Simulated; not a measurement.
Equation of state of sodium, diamond

Computed with an electronic-structure code, DFT, PBE, plane waves (420 eV) with PAW, scalar-relativistic.

The cell is scaled uniformly from the relaxed one, with fractional coordinates and shape fixed. Energies are extrapolated to zero smearing, pressures are those at the given smearing. Magnetic state: spin not included.

```csv
V (Å³/atom),E − E₀ (meV/atom),P (GPa)
47.724,8.4,0.48
49.893,3.5,0.29
52.062,0.8,0.14
54.232,0.0,0.01
56.401,0.7,-0.10
58.570,2.8,-0.19
60.739,5.9,-0.26
```

Q: Fit a third-order Birch-Murnaghan equation.

A: V₀ = 54.22 Å³/atom, B₀ = 2.9 GPa, B₀′ = 3.5.

Cost: 7 timed runs behind this (PBE equation of state) took 2.3 to 4 s of wall time each (median 2.6 s), on one thread of Intel Xeon Platinum 8259CL (Skylake/Cascade Lake). Shared hosts; development build.
